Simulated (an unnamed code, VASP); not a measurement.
## Si72O143 (V_O (F centre)): VASP beside the unnamed code

Wanted: the spread between two codes on one cell, functional and k mesh. The cell is taken from a series of runs on this material, whose earlier steps may have relaxed, scaled, displaced or heated it; both programs get it as it stands.

Calculated with the unnamed code; plane waves, with VASP 6.6.1 beside it; PBE.

### 1. The starting structure

The cell holds 215 atoms: 72 Si and 143 O. Cell: a = 14.908 Å, b = 14.908 Å, c = 15.063 Å, α = 70.3°, β = 70.3°, γ = 71.4°. It derives from SiO2 (SiO2 (P3_121)). Nearest the centre at fractional (0.488, 0.409, 0.479): Si65 at 1.24 Å, Si45 at 1.37 Å, O125 at 2.19 Å, O88 at 2.42 Å, O192 at 2.42 Å, O164 at 2.46 Å, O166 at 2.53 Å, O160 at 2.61 Å.

### 2. The unnamed code: single point, PBE

The unnamed code runs on its default PAW (the set named soft_2) files.

With cell and atoms fixed, the geometry can't cause a difference; cores, projectors, grids and the points listed under the comparison can.

input.yaml

```yaml
crystal:
  lattice:
    - [-5.02102743, 8.69667461, 11.01895208]
    - [10.04205485, 0.0, 11.01895208]
    - [7.53154114, 13.04501191, 0.0]
  atoms:
    - { symbol: Si, position: [0.21468250948, 0.45284945244, 0.18988900018] }
    - { symbol: Si, position: [0.46477727609, 0.20102909577, 0.02903444948] }
    - { symbol: Si, position: [0.03677782183, 0.29812173613, 0.13438659676] }
    - { symbol: Si, position: [0.28631828394, 0.04834467067, 0.30359060802] }
    - { symbol: Si, position: [0.00066251007, 0.00131159948, 0.17471604962] }
    - { symbol: Si, position: [0.25062909372, 0.25046294781, 0.0088266124] }
    - { symbol: O, position: [0.01128617261, 0.09199583832, 0.07729708743] }
    - { symbol: O, position: [0.26144105176, 0.34164830811, 0.24442652861] }
    - { symbol: O, position: [0.23899031806, 0.03379789363, 0.22794117531] }
    - { symbol: O, position: [0.48407880442, 0.2772007596, 0.07254770433] }
    - { symbol: O, position: [0.15525524585, 0.28256953083, 0.09393735017] }
    - { symbol: O, position: [0.40475484484, 0.03189641906, 0.26245627414] }
    - { symbol: O, position: [0.24048252595, 0.15912461927, 0.31664852909] }
    - { symbol: O, position: [0.49019065143, 0.4124275523, 0.14331050194] }
    - { symbol: O, position: [0.01117742284, 0.21870800973, 0.23881205812] }
    - { symbol: O, position: [0.26229252439, 0.46887719469, 0.07301878793] }
    - { symbol: O, position: [0.09645019644, 0.46905685102, 0.21550092374] }
    - { symbol: O, position: [0.34713381911, 0.2163659823, 0.05011367004] }
    - { symbol: Si, position: [0.20740953272, 0.45266717984, 0.52446357553] }
    - { symbol: Si, position: [0.46255193305, 0.21152225417, 0.36442856455] }
    - { symbol: Si, position: [0.03463413949, 0.29701633449, 0.46803718461] }
    - { symbol: Si, position: [0.2857282652, 0.04517597638, 0.63524408758] }
    - { symbol: Si, position: [-0.0010315549, -0.00106555285, 0.50653187472] }
    - { symbol: Si, position: [0.25012000449, 0.25235444935, 0.34314184433] }
    - { symbol: O, position: [0.01109692108, 0.08900073894, 0.40862526511] }
    - { symbol: O, position: [0.25906838889, 0.3418158136, 0.5756671189] }
    - { symbol: O, position: [0.23572767228, 0.02913133813, 0.56280867427] }
    - { symbol: O, position: [0.48106585462, 0.29346535835, 0.402438978] }
    - { symbol: O, position: [0.15275042532, 0.2848916735, 0.42638060963] }
    - { symbol: O, position: [0.40409369161, 0.02413826161, 0.59306219024] }
    - { symbol: O, position: [0.24168219752, 0.15782288663, 0.6429708482] }
    - { symbol: O, position: [0.01140983927, 0.21888558694, 0.57385034027] }
    - { symbol: O, position: [0.25776156327, 0.47280891722, 0.4076825789] }
    - { symbol: O, position: [0.09014575277, 0.4636066911, 0.54960814702] }
    - { symbol: O, position: [0.34493772882, 0.22498299882, 0.38572564073] }
    - { symbol: Si, position: [0.21521947961, 0.45271432706, 0.85766519565] }
    - { symbol: Si, position: [0.46239676171, 0.20846919148, 0.69240364399] }
    - { symbol: Si, position: [0.03514431018, 0.29732080731, 0.80105361134] }
    - { symbol: Si, position: [0.28650312923, 0.04945393635, 0.96847643571] }
    - { symbol: Si, position: [0.00230879874, -0.00141040447, 0.84022335806] }
    - { symbol: Si, position: [0.24969745728, 0.24996518807, 0.67230092319] }
    - { symbol: O, position: [0.01201039633, 0.09146212605, 0.74475466447] }
    - { symbol: O, position: [0.26279267355, 0.34190753553, 0.91244467614] }
    - { symbol: O, position: [0.2388818599, 0.03105975942, 0.8955155369] }
    - { symbol: O, position: [0.4802256851, 0.2813442737, 0.74071001328] }
    - { symbol: O, position: [0.15333830559, 0.27991228151, 0.7573356463] }
    - { symbol: O, position: [0.40421884277, 0.03725122151, 0.9231437986] }
    - { symbol: O, position: [0.23705554042, 0.16060501883, 0.97979839527] }
    - { symbol: O, position: [0.4898199749, 0.41065505131, 0.81607353241] }
    - { symbol: O, position: [0.01115953813, 0.21878623557, 0.90641758182] }
    - { symbol: O, position: [0.26207596837, 0.46773311196, 0.74106418087] }
    - { symbol: O, position: [0.0969743555, 0.46789267685, 0.88381719979] }
    - { symbol: O, position: [0.34515268026, 0.22085635176, 0.71403280747] }
    - { symbol: Si, position: [0.21568412044, 0.95466365348, 0.19090849218] }
    - { symbol: Si, position: [0.46380388348, 0.7048427451, 0.0258171982] }
    - { symbol: Si, position: [0.03600024249, 0.79875204381, 0.13489899836] }
    - { symbol: Si, position: [0.2847592264, 0.54902357679, 0.30124619944] }
    - { symbol: Si, position: [0.00051067309, 0.50081968167, 0.17372605606] }
    - { symbol: Si, position: [0.24978143858, 0.75055592584, 0.0087370474] }
    - { symbol: O, position: [0.0112819551, 0.5922761009, 0.07705451317] }
    - { symbol: O, position: [0.26248596859, 0.84341071783, 0.24572490554] }
    - { symbol: O, position: [0.23910855956, 0.53164849994, 0.22618812158] }
    - { symbol: O, position: [0.48545183123, 0.7840829092, 0.06374703482] }
[... 45 lines left out ...]
    - { symbol: Si, position: [0.71476609964, 0.45269161986, 0.18974665586] }
    - { symbol: Si, position: [0.9648458245, 0.2036309287, 0.02334003803] }
    - { symbol: Si, position: [0.53630772021, 0.29878544516, 0.13936933059] }
    - { symbol: Si, position: [0.78680066336, 0.04835849591, 0.302076809] }
    - { symbol: Si, position: [0.50060302382, -0.00134923814, 0.17848197062] }
    - { symbol: Si, position: [0.75076115097, 0.25107671463, 0.00806176164] }
    - { symbol: O, position: [0.51166145288, 0.08845375706, 0.08035182007] }
    - { symbol: O, position: [0.76356001814, 0.34070343756, 0.24080496316] }
    - { symbol: O, position: [0.74072414485, 0.03126042583, 0.22702323252] }
    - { symbol: O, position: [0.99132658649, 0.28212720301, 0.05823741367] }
    - { symbol: O, position: [0.65421459924, 0.28082093879, 0.09296344893] }
    - { symbol: O, position: [0.90513614693, 0.03377829631, 0.25965854743] }
    - { symbol: O, position: [0.73744997664, 0.15932953675, 0.31416640149] }
    - { symbol: O, position: [0.98889990016, 0.40946572188, 0.14560342062] }
    - { symbol: O, position: [0.51500077899, 0.22643350244, 0.24846949346] }
    - { symbol: O, position: [0.75981274048, 0.47077080829, 0.07252556837] }
    - { symbol: O, position: [0.59609991097, 0.46803608068, 0.21836385717] }
    - { symbol: O, position: [0.84626315297, 0.2211377077, 0.05026486908] }
    - { symbol: Si, position: [0.71231074133, 0.44993069434, 0.52294243487] }
    - { symbol: Si, position: [0.96429524456, 0.20104840074, 0.3558832828] }
    - { symbol: Si, position: [0.53531177728, 0.31601607219, 0.46889248545] }
    - { symbol: Si, position: [0.78446740062, 0.04721112968, 0.63460514395] }
    - { symbol: Si, position: [0.49980952793, -0.00046765091, 0.50532054924] }
    - { symbol: Si, position: [0.74994085498, 0.25178849928, 0.33977702465] }
    - { symbol: O, position: [0.50906263477, 0.09905079086, 0.41744731704] }
    - { symbol: O, position: [0.76302926327, 0.33977301338, 0.57665338191] }
    - { symbol: O, position: [0.73465657114, 0.02972758262, 0.56281001384] }
    - { symbol: O, position: [0.99040386607, 0.27781389823, 0.39310756047] }
    - { symbol: O, position: [0.65414118348, 0.28909704068, 0.42174208404] }
    - { symbol: O, position: [0.90245527095, 0.03236111951, 0.58983347479] }
    - { symbol: O, position: [0.73687398323, 0.15860426923, 0.64571079802] }
    - { symbol: O, position: [0.98262986126, 0.40853491913, 0.47727399787] }
    - { symbol: O, position: [0.51240656777, 0.2376894216, 0.57600696532] }
    - { symbol: O, position: [0.76358658935, 0.46898926808, 0.40644931184] }
    - { symbol: O, position: [0.5954597221, 0.45953185592, 0.54400314513] }
    - { symbol: O, position: [0.84573697944, 0.21880119224, 0.38226344359] }
    - { symbol: Si, position: [0.71420757619, 0.45439209992, 0.85733810633] }
    - { symbol: Si, position: [0.96334684473, 0.20228026398, 0.69076984331] }
    - { symbol: Si, position: [0.53600206791, 0.29867821584, 0.8068175709] }
    - { symbol: Si, position: [0.78678119756, 0.04751881412, 0.96787832503] }
    - { symbol: Si, position: [0.49991657819, 0.00469495364, 0.83852534702] }
    - { symbol: Si, position: [0.74950714281, 0.24932616824, 0.67401412451] }
    - { symbol: O, position: [0.51099458017, 0.09472186886, 0.74005790589] }
    - { symbol: O, position: [0.76057201592, 0.34289043268, 0.91159407185] }
    - { symbol: O, position: [0.73787339294, 0.03335040709, 0.89352767046] }
    - { symbol: O, position: [0.98551460003, 0.28199531968, 0.7278031543] }
    - { symbol: O, position: [0.65336514792, 0.28294452071, 0.75756623657] }
    - { symbol: O, position: [0.90518536059, 0.02674577181, 0.92526364763] }
    - { symbol: O, position: [0.74282418835, 0.15937042498, 0.97791870785] }
    - { symbol: O, position: [0.98973083146, 0.40873008253, 0.81253475437] }
    - { symbol: O, position: [0.51786323155, 0.22090713124, 0.91318895226] }
    - { symbol: O, position: [0.75979280613, 0.46919560808, 0.74035229176] }
    - { symbol: O, position: [0.59551374323, 0.47246543854, 0.88532807137] }
    - { symbol: O, position: [0.84533730299, 0.21609828788, 0.71645318648] }
    - { symbol: Si, position: [0.7153056706, 0.95299449748, 0.19091768486] }
    - { symbol: Si, position: [0.96430351296, 0.70397389987, 0.02354978546] }
    - { symbol: Si, position: [0.53577848251, 0.79579280848, 0.13843178121] }
    - { symbol: Si, position: [0.78690208664, 0.54747770874, 0.30111131849] }
    - { symbol: Si, position: [0.50020981057, 0.50166559015, 0.17571642774] }
    - { symbol: Si, position: [0.74982725093, 0.75132785801, 0.00831239373] }
    - { symbol: O, position: [0.51192110991, 0.59415871573, 0.08041006693] }
    - { symbol: O, position: [0.76326198869, 0.8411245284, 0.24311245897] }
    - { symbol: O, position: [0.7398875683, 0.53036917736, 0.22685587581] }
    - { symbol: O, position: [0.9895714185, 0.78249577135, 0.0596028138] }
    - { symbol: O, position: [0.6537835256, 0.78072129029, 0.09389901813] }
    - { symbol: O, position: [0.90500813198, 0.53253334777, 0.25871299051] }
    - { symbol: O, position: [0.73871197744, 0.65907030026, 0.31138669411] }
    - { symbol: O, position: [0.98839967083, 0.90969692216, 0.14742489199] }
    - { symbol: O, position: [0.51360431403, 0.71373006342, 0.24153615273] }
    - { symbol: O, position: [0.76041583962, 0.97026624998, 0.07369563215] }
    - { symbol: O, position: [0.59680749439, 0.968510533, 0.21959851719] }
    - { symbol: O, position: [0.845832781, 0.72072052497, 0.04987856443] }
    - { symbol: Si, position: [0.71376563925, 0.95087375737, 0.52358644971] }
    - { symbol: Si, position: [0.96446843648, 0.70146944621, 0.35631234041] }
    - { symbol: Si, position: [0.53684002558, 0.79675052614, 0.46711710198] }
    - { symbol: Si, position: [0.78010017156, 0.54786512965, 0.63442444994] }
    - { symbol: Si, position: [0.50443811509, 0.4765079896, 0.4972432622] }
    - { symbol: Si, position: [0.75070688286, 0.74996568517, 0.33994212271] }
    - { symbol: O, position: [0.50728731143, 0.57588032907, 0.40607424803] }
    - { symbol: O, position: [0.7623104888, 0.83961619374, 0.57680226834] }
    - { symbol: O, position: [0.72873955273, 0.5303011832, 0.56384858013] }
    - { symbol: O, position: [0.98955449078, 0.77856948649, 0.39416859262] }
    - { symbol: O, position: [0.65496640928, 0.78196391817, 0.42439430221] }
    - { symbol: O, position: [0.89798083273, 0.5334017185, 0.58818035464] }
    - { symbol: O, position: [0.73314243703, 0.65928067948, 0.64597002531] }
    - { symbol: O, position: [0.98767280775, 0.90718904601, 0.47897226293] }
    - { symbol: O, position: [0.51292573581, 0.72445144846, 0.57594593155] }
    - { symbol: O, position: [0.76316500764, 0.96892073508, 0.40684714276] }
    - { symbol: O, position: [0.59611175302, 0.96354116161, 0.54756526312] }
    - { symbol: O, position: [0.84617727542, 0.71750394377, 0.38262486634] }
    - { symbol: Si, position: [0.71369319217, 0.95477310165, 0.85688432981] }
    - { symbol: Si, position: [0.96296822302, 0.70108312105, 0.69065859069] }
    - { symbol: Si, position: [0.5364753304, 0.79989625311, 0.8034143365] }
    - { symbol: Si, position: [0.78693073434, 0.54877188439, 0.96745314856] }
    - { symbol: Si, position: [0.50015716754, 0.50315661193, 0.8428499323] }
    - { symbol: Si, position: [0.74870626072, 0.74888128106, 0.6738773822] }
    - { symbol: O, position: [0.51144712405, 0.59310149021, 0.74470609354] }
    - { symbol: O, position: [0.75916211966, 0.84346048409, 0.91226176409] }
    - { symbol: O, position: [0.74105029756, 0.53309060896, 0.89153489519] }
    - { symbol: O, position: [0.98261058081, 0.78148123394, 0.72878034084] }
    - { symbol: O, position: [0.65462444861, 0.78329562911, 0.75895598162] }
    - { symbol: O, position: [0.9055022409, 0.53099469225, 0.92696308718] }
    - { symbol: O, position: [0.74049441223, 0.66031546119, 0.97801380372] }
    - { symbol: O, position: [0.99771705791, 0.90725311099, 0.80706708821] }
    - { symbol: O, position: [0.51347224355, 0.7219533003, 0.90930301008] }
    - { symbol: O, position: [0.76305489044, 0.96884266523, 0.74048812768] }
    - { symbol: O, position: [0.59540150552, 0.97354173559, 0.88081457878] }
    - { symbol: O, position: [0.84549149491, 0.71330538842, 0.71502853558] }
  host:
    repeats: [2, 2, 3]
    atoms:
      - { symbol: Si, position: [0.428373, 0.90496033, 0.571627] }
      - { symbol: Si, position: [0.928373, 0.40496033, 0.071627] }
      # ... 16 more atoms of the perfect host
basis:
  ecutwfc: 420
  xc_grid: 2
hamiltonian:
  xc: pbe
kpoints:
  mp_grid: { grid: [1, 1, 1] }
magnetization:
  spin_polarized: true
  initial_magnetization: 2
  spin_locking: { lock_magnetization: hard }
scf:
  occupations: { method: fermi_dirac, width: 0.01 }
  max_iter: 60
  n_extra_bands: 16
  lower_state_search: "off"
output:
  forces: true
checkpoint:
  read: "../exc.ground.q0.run"
```

The run is started by

```bash
$ dft run input.yaml --threads 4 --pin off --max-ram 18841MiB --backend cpu --events-out ev --progress --plain --runs-dir out
```

Numbers of over 12 decimals in the logs are rounded to 6 here.

Output:

```text
Warning: the band count 590 (scf.n_extra_bands) hosts the net moment |M| = 2.0000 μB (N_el = 1146) but caps the reachable moment at 2·n_bands − N_el = 34.0000 μB, below the 789 bands that the automatic rule leaves for it — a moment growing past the seed, or the majority channel's smearing tail, pins there with fewer empty majority states than that count leaves; raise or omit scf.n_extra_bands unless the cap is intended
Warning: checkpoint.read: spin seed differs: saved <digest>, current <digest>; the loaded state replaces the seed-built initial guess (but the starting_ns of a DFT+U solve that opens without the state's occupation matrices), so the run may converge into the producing seed's basin, or, where the symmetry group that follows from this deck's starting moments and starting_ns does not hold the saved magnetisation, lose th [...]
scf.n_extra_bands = 16 over 574 filled bands (N_el = 1146.0): the run solves 590 bands
Engine: dft, aarch64-unknown-linux-gnu
Pseudopotentials: kind: paw
Pseudopotential: Si, paw, valence charge 4, recommended cutoff 420 eV (normal), Si.paw
Pseudopotential: O, paw, valence charge 6, recommended cutoff 420 eV (normal), O.paw
Functional definition: PBE
  parameter kappa = 0.804
  parameter beta = 0.066725
  exchange = pbe_x(kappa = kappa, mu = beta*pi^2/3)
  correlation = pbe_c(beta = beta)
Crystal: 215 atoms, lattice volume = 2886.937 Å³
Basis set: ecut = 420 eV, 56409 PW (Γ), exchange–correlation on 200×200×216 points (8 copies of the dense FFT grid, shifted against one another)
Bands: 590, of which v1, the nominal top of the filled ones, is band 573 counted from 1 (572 counted from 0)
Symmetry: 1 space group operations
Space group: P1 (ITA 1), of the structure as read, at distance tolerance 1.4e-4 Å
Magnetic group: BNS 1.1 (UNI 1), of the structure as read, at distance tolerance 1.4e-4 Å
k-points: 1
Non-local potential: Si, projectors of the file, l = 0: 2, l = 1: 2, l = 2: 2
Non-local potential: O, projectors of the file, l = 0: 2, l = 1: 2, l = 2: 1
PAW form: soft (Blöchl's): semilocal exchange-correlation on the pseudo side does not see the compensation charge
PAW one-centre angular grid: Si, 110 points (default); XC on 64 Gauss nodes
PAW one-centre angular grid: O, 110 points (default); XC on 64 Gauss nodes
Initial density: read from a saved state, or passed on in memory by an earlier SCF of this step, an earlier step, the calling program or the single point that the run made first
Starting moments: Σ|m| = 2 μB on 215 of 215 sites; this step starts from the density that it was given
Initial wavefunctions: those read from a saved state, or passed on in memory by an earlier step or the calling program
Functional: x = pbe(κ = 0.804, μ = 0.219515), c = pbe(β = 0.066725)
iter 1 solved again at ethr=1.92e-4 eV; its pass at ethr=3.10e-3 eV (dr2=2.20e0 eV) is discarded
SCF iter   1: F=—  HF=-127157.886569 eV  |F-HF|=—  |Δ(HF+E_count)|=         —  Δρ=4.35e-3 (↑5.45e-4 ↓4.35e-3)  dr2=2.20e0  dr2_m=1.30e-1  M=2.000 μB ∫|m|=2.000 μB  β_m=0.30  ethr=1.92e-4  ⟨swp⟩=3.0  Hψ=4714  notcnv=0
preconditioner: auto → Resta (q_TF=auto, 2.339 Å⁻¹)  ε∞=4.0  [insulator: Δε(μ)=0.417 eV  Ē_g=13.491 eV  σ=0.010 eV  W_gap=1.00  n_scr=624 (ndim 8)  ℏωp=23.4 eV  f_vac=0.148  D(μ)=0.00/eV (n_scr^D=0)  ε∞_Penn≈4.0]
spin=Collinear: Resta preconditioning applied to the charge; magnetization (m = ρ↑ − ρ↓) channel mixes plain (no charge-response kernel on spin).
SCF iter   2: F=—  HF=-127157.601425 eV  |F-HF|=—  |Δ(HF+E_count)|=   2.85e-1  Δρ=2.06e-3 (↑6.99e-4 ↓2.06e-3)  dr2=5.64e-1  dr2_m=3.61e-2  M=2.000 μB ∫|m|=2.003 μB  β_m=0.43  ethr=1.92e-4  ⟨swp⟩=4.0  Hψ=1850  notcnv=0
SCF iter   3: F=—  HF=-127157.666273 eV  |F-HF|=—  |Δ(HF+E_count)|=   6.48e-2  Δρ=2.91e-3 (↑5.03e-4 ↓2.91e-3)  dr2=8.46e-1  dr2_m=5.08e-2  M=2.000 μB ∫|m|=2.038 μB  β_m=0.43  ethr=4.92e-5  ⟨swp⟩=4.0  Hψ=2286  notcnv=0  defer=20
SCF iter   4: F=—  HF=-127157.592271 eV  |F-HF|=—  |Δ(HF+E_count)|=   7.40e-2  Δρ=1.95e-3 (↑3.38e-4 ↓1.95e-3)  dr2=3.84e-1  dr2_m=2.68e-2  M=2.000 μB ∫|m|=2.028 μB  β_m=0.56  ethr=4.92e-5  ⟨swp⟩=3.0  Hψ=1472  notcnv=0  defer=20
SCF iter   5: F=—  HF=-127157.580487 eV  |F-HF|=—  |Δ(HF+E_count)|=   1.18e-2  Δρ=1.56e-3 (↑2.62e-4 ↓1.56e-3)  dr2=2.77e-1  dr2_m=1.52e-2  M=2.000 μB ∫|m|=2.013 μB  β_m=0.46  ethr=3.35e-5  ⟨swp⟩=4.0  Hψ=1484  notcnv=0  defer=20
SCF iter   6: F=—  HF=-127157.570877 eV  |F-HF|=—  |Δ(HF+E_count)|=   9.61e-3  Δρ=7.43e-4 (↑1.32e-4 ↓7.43e-4)  dr2=6.61e-2  dr2_m=3.99e-3  M=2.000 μB ∫|m|=2.014 μB  β_m=0.63  ethr=2.42e-5  ⟨swp⟩=1.0  Hψ=1349  notcnv=0  defer=20
[...]
atom  51  O     -0.11679951    -0.08293830     0.10888347
  atom  52  O     -0.01676101     0.02174921     0.01653678
  atom  53  O     -0.09279780     0.07189094     0.14465643
  atom  54  Si     0.01333663     0.01699164    -0.02349256
  atom  55  Si     0.00969073     0.00166548    -0.04175045
  atom  56  Si     0.02044692     0.01191526     0.02448418
  atom  57  Si     0.02858221    -0.10047006    -0.02748547
  atom  58  Si    -0.04336474    -0.00192939     0.02145782
  atom  59  Si    -0.01291900    -0.01347204    -0.02008088
  atom  60  O     -0.00514915    -0.01345969     0.01182170
  atom  61  O     -0.02165048     0.02454558     0.00065873
  atom  62  O      0.01368153     0.01131266     0.02010768
  atom  63  O      0.01683450    -0.00454066     0.00731857
  atom  64  O      0.01354182     0.01287694     0.00577252
  atom  65  O     -0.01005422     0.08690387     0.02271216
  atom  66  O      0.00776741     0.00959359     0.00728041
  atom  67  O     -0.00359628    -0.00742367    -0.02407098
  atom  68  O     -0.01868894     0.00302812    -0.00953671
  atom  69  O     -0.03391937    -0.01273531     0.01824626
  atom  70  O      0.00670287     0.02152928     0.00130158
  atom  71  O     -0.00069403     0.02536799     0.01113274
  atom  72  Si     0.00717929    -0.02435659     0.00696338
  atom  73  Si     0.21989339    -0.30686109     0.16910066
  atom  74  Si     0.00973172    -0.02198199     0.01318486
[...]
atom 208  O      0.02257261     0.00686745     0.00050376
  atom 209  O      0.01471890     0.01593760    -0.00281255
  atom 210  O      0.00999298    -0.00926238    -0.00723635
  atom 211  O     -0.01546985    -0.01229887    -0.01036074
  atom 212  O     -0.02464302    -0.01012012     0.00566032
  atom 213  O     -0.01275369    -0.02127620     0.00624595
  atom 214  O      0.03754890    -0.02890482    -0.01054823
  atom 215  O      0.00849187     0.00723765    -0.00731550
  max |Σ_I F_I| component: 6.73e-5 eV/Å
```

Run time: 3.2 min. Hardware: 4 threads of Arm Neoverse V1, shared host; peak memory 7.9 GiB.

In the SCF lines HF is the Harris–Foulkes energy and dr2 the Hartree energy of the density residual, in eV; the loop may stop once dr2 is under the threshold and the program's other checks hold. Hψ counts applications of the Hamiltonian.

[end of part 1 of 2]

[Lines on the potential files, build, host, timing and source positions are cut from VASP's logs without a mark.]

[Logs are printed without paths, hosts, clocks, repeated set-up lines and the standing remarks that a program may print on its own settings, such as how far it seeks lower states.]

[Hosts, paths, dates, database ids (printed as entryN), source tags and the programs' standing remarks are cut or masked in the printed files.]

[VASP runs that did not converge can be left out without a line of their own.]
